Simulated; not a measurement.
Cu Kα1 powder pattern (kinematic, no thermal factors).
```csv
2θ (°),relative intensity,assignment
23.63,7,1 1 1
27.36,100,2 0 0
39.08,78,2 2 0
46.18,4,3 1 1
48.36,29,2 2 2
56.45,14,4 0 0
62.05,2,3 3 1
63.84,37,4 2 0
70.79,28,4 2 2
75.81,1,5 1 1
83.95,9,4 4 0
88.77,2,5 3 1
```

The pattern is computed from a structure relaxed with the program, DFT PBE, scalar-relativistic, plane waves, PAW. No spin polarisation. Its elements are Hg, La.

**Question.** Give the structure.

**Answer.** LaHg.
Space group Fm-3m (No. 225). a = 6.515 Å, b = 6.515 Å, c = 6.515 Å, α = 90.00°, β = 90.00°, γ = 90.00°
| atom | site | symmetry | x | y | z |
| --- | --- | --- | --- | --- | --- |
| La | 4b | m-3m | 0.5000 | 0.0000 | 0.0000 |
| Hg | 4a | m-3m | 0.0000 | 0.0000 | 0.0000 |

A pattern alone doesn't exclude other cells with like lines; this is the one computed.

It was reached by relaxing an invented guess, and it needn't be the stable form of this composition.

Time and hardware: of two of the runs behind this (inputs of 2 atoms), the shorter needed 12 s of wall time and the longer 20 s, on one thread of Intel Xeon Platinum 8488C (Sapphire Rapids). The hosts were shared with other jobs. The program was a development build.
